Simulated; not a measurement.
An input:

```yaml
crystal:
  lattice:
    - [0.0, 2.6033548986, 2.6033548986]
    - [2.6033548986, 0.0, 2.6033548986]
    - [2.6033548986, 2.6033548986, 0.0]
  atoms:
    - { symbol: Co, position: [0.125, 0.125, 0.125], spin: -1.79 }
    - { symbol: Co, position: [0.875, 0.875, 0.875], spin: -1.79 }
hamiltonian:
  xc: rpbe
  pseudopotentials:
    kind: paw
    paw:
      Co: "pseudopotentials/Co.paw"
basis:
  ecutwfc: 420
  fft_grid_basis: typed
kpoints:
  mp_grid: { grid: [12, 12, 12], shift: [0, 0, 0] }
magnetization:
  spin_polarized: true
scf:
  occupations: { method: fermi_dirac, width: 0.05 }
  lower_state_search: "off"
output:
  stress: true
```

Output

```
Engine: dft, x86_64-unknown-linux-gnu
Pseudopotentials: kind: paw
Pseudopotential: Co, paw, valence charge 17, recommended cutoff 420 eV (normal) 
Functional definition: RPBE
  parameter kappa = 0.804
  parameter beta = 0.06672455060314922
  exchange = rpbe_x(kappa = kappa, mu = beta*pi^2/3)
  correlation = pbe_c(beta = beta)
Crystal: 2 atoms, lattice volume = 35.288 Å³
Basis set: ecut = 420 eV, 701 PW (Γ)
Bands: 23, of which v1, the nominal top of the filled ones, is band 17 counted from 1 (16 counted from 0)
Symmetry: 48 space group operations
Space group: Fd-3m (ITA 227), of the structure as read, at distance tolerance 3.3e-5 Å
Magnetic group: BNS 227.128 (UNI 1630), of the structure as read, at distance tolerance 3.3e-5 Å
k-points: 72 of 1728
Non-local potential: Co, projectors of the file, l = 0: 3, l = 1: 2, l = 2: 3, l = 3: 1
PAW form: soft (Blöchl's): semilocal exchange-correlation on the pseudo side does not see the compensation charge
PAW frozen core: Co, regenerated for the run's functional, and the local potential with it (the file was generated under x = pbe(κ = 0.804, μ = 0.2195149727645171), c = pbe(β = 0.06672455060314922))
PAW one-centre angular grid: Co, 590 points (default); XC on 64 Gauss nodes
Initial density: superposition of atomic densities (chi_scale 0.1, normalization cell)
Starting moments: Σ|m| = 3.58 μB on 2 of 2 sites
Initial wavefunctions: pseudopotential atomic-orbital guess
Functional: x = rpbe, c = pbe(β = 0.06672455060314922)
SCF iter   1: F=—  HF=-10259.821906 eV  |F-HF|=—  |Δ(HF+E_count)|=         —  Δρ=6.24e-2 (↑3.22e-2 ↓6.24e-2)  dr2=2.42e0  dr2_m=1.73e-1  M=-3.329 μB ∫|m|=3.354 μB  β_m=1.00  ethr=3.10e-3  ⟨swp⟩=5.6  Hψ=12896  notcnv=0
spin=Collinear: Kerker preconditioning applied to the charge; magnetization (m = ρ↑ − ρ↓) channel mixes plain (no charge-response kernel on spin).
SCF iter   2: F=—  HF=-10259.585175 eV  |F-HF|=—  |Δ(HF+E_count)|=   2.37e-1  Δρ=2.04e-2 (↑2.00e-2 ↓2.04e-2)  dr2=3.62e-1  dr2_m=6.27e-2  M=-3.389 μB ∫|m|=3.551 μB  β_m=1.00  ethr=3.10e-3  ⟨swp⟩=2.1  Hψ=6419  notcnv=0  defer=28
SCF iter   3: F=—  HF=-10259.543670 eV  |F-HF|=—  |Δ(HF+E_count)|=   4.15e-2  Δρ=1.21e-2 (↑1.19e-2 ↓1.21e-2)  dr2=2.13e-1  dr2_m=6.44e-3  M=-3.414 μB ∫|m|=3.633 μB  β_m=1.00  ethr=1.07e-3  ⟨swp⟩=1.5  Hψ=3911  notcnv=0  defer=31
SCF iter   4: F=—  HF=-10259.511653 eV  |F-HF|=—  |Δ(HF+E_count)|=   3.20e-2  Δρ=7.31e-3 (↑7.31e-3 ↓3.68e-3)  dr2=1.08e-2  dr2_m=6.80e-3  M=-3.470 μB ∫|m|=3.713 μB  β_m=1.00  ethr=6.26e-4  ⟨swp⟩=2.5  Hψ=5488  notcnv=0  defer=31
SCF iter   5: F=—  HF=-10259.542579 eV  |F-HF|=—  |Δ(HF+E_count)|=   3.09e-2  Δρ=4.84e-3 (↑4.84e-3 ↓2.45e-3)  dr2=1.03e-2  dr2_m=1.01e-3  M=-3.487 μB ∫|m|=3.747 μB  β_m=1.00  ethr=3.18e-5  ⟨swp⟩=1.6  Hψ=5304  notcnv=0  defer=31
SCF iter   6: F=—  HF=-10259.568880 eV  |F-HF|=—  |Δ(HF+E_count)|=   2.63e-2  Δρ=1.88e-3 (↑6.87e-4 ↓1.88e-3)  dr2=8.21e-4  dr2_m=3.54e-4  M=-3.492 μB ∫|m|=3.766 μB  β_m=0.30  ethr=3.02e-5  ⟨swp⟩=2.0  Hψ=6548  notcnv=0  defer=31
Mixer restart at iter 6: flushing history
spin-set hold released at iteration 6 (site moments contracting): the magnetisation degrees of freedom join the quasi-Newton model from the next iteration; the mixer history was flushed
SCF iter   7: F=—  HF=-10259.583242 eV  |F-HF|=—  |Δ(HF+E_count)|=   1.44e-2  Δρ=1.98e-3 (↑1.28e-3 ↓1.98e-3)  dr2=3.67e-4  dr2_m=7.87e-4  M=-3.501 μB ∫|m|=3.782 μB  β_m=0.65  ethr=2.42e-6  ⟨swp⟩=2.0  Hψ=6098  notcnv=0  defer=31
SCF iter   8: F=—  HF=-10259.599852 eV  |F-HF|=—  |Δ(HF+E_count)|=   1.66e-2  Δρ=2.93e-3 (↑4.26e-4 ↓2.93e-3)  dr2=2.03e-3  dr2_m=6.07e-4  M=-3.524 μB ∫|m|=3.830 μB  β_m=0.70  ethr=1.08e-6  ⟨swp⟩=2.6  Hψ=6484  notcnv=0  defer=31
SCF iter   9: F=—  HF=-10259.599771 eV  |F-HF|=—  |Δ(HF+E_count)|=   8.15e-5  Δρ=2.07e-3 (↑2.07e-3 ↓3.85e-4)  dr2=9.47e-4  dr2_m=2.65e-4  M=-3.530 μB ∫|m|=3.841 μB  β_m=0.67  ethr=1.08e-6  ⟨swp⟩=2.0  Hψ=6418  notcnv=0  defer=31
SCF iter  10: F=—  HF=-10259.599726 eV  |F-HF|=—  |Δ(HF+E_count)|=   4.47e-5  Δρ=9.97e-4 (↑9.97e-4 ↓3.24e-4)  dr2=3.19e-4  dr2_m=3.94e-5  M=-3.530 μB ∫|m|=3.844 μB  β_m=0.84  ethr=1.08e-6  ⟨swp⟩=2.0  Hψ=4619  notcnv=0  defer=31
SCF iter  11: F=—  HF=-10259.599687 eV  |F-HF|=—  |Δ(HF+E_count)|=   3.92e-5  Δρ=1.58e-4 (↑1.58e-4 ↓7.91e-5)  dr2=1.21e-5  dr2_m=5.36e-7  M=-3.530 μB ∫|m|=3.846 μB  β_m=0.73  ethr=9.39e-7  ⟨swp⟩=2.1  Hψ=4462  notcnv=0  defer=31
SCF iter  12: F=—  HF=-10259.599690 eV  |F-HF|=—  |Δ(HF+E_count)|=   2.86e-6  Δρ=3.02e-5 (↑2.00e-5 ↓3.02e-5)  dr2=2.69e-7  dr2_m=1.22e-8  M=-3.530 μB ∫|m|=3.846 μB  β_m=0.86  ethr=3.57e-8  ⟨swp⟩=2.0  Hψ=5089  notcnv=0  defer=31
iter 13 met the thresholds in force, and the SCF goes on: an eigenvalue changes by 0.56 meV, over its tolerance of 0.50 meV (output.eigenvalues, Limitations)
SCF iter  13: F=-10259.599690 eV  HF=-10259.599690 eV  |F-HF|=1.58e-8  |Δ(HF+E_count)|=   1.17e-7  Δρ=5.46e-6 (↑3.94e-6 ↓5.46e-6)  dr2=2.03e-8  dr2_m=4.68e-10  M=-3.530 μB ∫|m|=3.846 μB  β_m=0.86  ethr=2.94e-10  ⟨swp⟩=4.0  Hψ=9726  notcnv=0
SCF iter  14: F=-10259.599690 eV  HF=-10259.599690 eV  |F-HF|=1.49e-9  |Δ(HF+E_count)|=  2.02e-10  Δρ=1.74e-6 (↑1.72e-6 ↓1.74e-6)  dr2=2.41e-9  dr2_m=3.48e-11  M=-3.530 μB ∫|m|=3.846 μB  ethr=5.97e-11  ⟨swp⟩=1.9  Hψ=9044  notcnv=0
SCF 1 converged in 14 iterations: F = -10259.599690 eV  dr2 = 2.41e-9
SCF converged after 14 iterations
an eigenvalue changed by more than its tolerance at an iteration that met the thresholds in force, so the SCF went on 1 time: the last check found none over its tolerance
Magnetization: -3.5296 μB (15.2352 up, 18.7648 down)
Absolute magnetization: 3.8473 μB (∫|ρ↑−ρ↓|, with the PAW one-centre terms)
Spin contamination: 0.0884 ħ² per cell (⟨S²⟩ above its minimum at these occupations)
Per-site moments (μB) at R_I (Å): [(-1.8099745246098244, 0.9300107343673825), (-1.8099745246098247, 0.9300107343673825)]
Free energy (F): -10259.599690 eV
Harris-Foulkes:  -10259.599690 eV  (|F-HF|=1.49e-9)
Internal energy: -10259.583393 eV  (E = F + TS)
E sigma→0 (E₀):  -10259.591541 eV
Entropy (-TS):   -0.016297 eV (-8.148 meV/atom)
Fermi energy:    9.958935 eV
--- Per-component energies (eV) ---
  E_band       = -776.163080
  E_kinetic    = 904.144720
  E_local      = -7623.603267  (includes V_loc(G=0)·N_el)
  E_nonlocal   = 916.489965
  E_hartree    = 3210.992106
  E_xc         = -313.772824
  E_vxc        = -403.686974  (∫ρ·V_xc dr)
  E_paw        = -3048.307345  (= ΣΔE_a)
  E_vpaw       = -991.497254  (= ΣTr[D̂ρ^β])
  E_aug_tail   = 0.000167  (compensation charges beyond the density's cutoff)
  E_ewald      = -4305.434276
  E_core_change = -0.092639  (= ΣΔE_core)
  E_smearing   = -0.016297  (= −TS)
  E_closure    = 0.000000  (closes the sum)
  Σ components = -10259.599690   (vs F -10259.599690, Δ=0.00e0)
--- Stress (GPa, compression-positive) ---
       -3.315398       0.000000       0.000000
        0.000000      -3.315398       0.000000
        0.000000      -0.000000      -3.315398
  P = ⅓ Tr σ = -3.3154 GPa (-33.154 kbar)
```

Run time: the RPBE equation of state behind this (2 atoms in its input) took 8.1 s on 2 threads of Intel Xeon Platinum 8175M (Skylake/Cascade Lake). The host was shared with other jobs. The program was a development build.
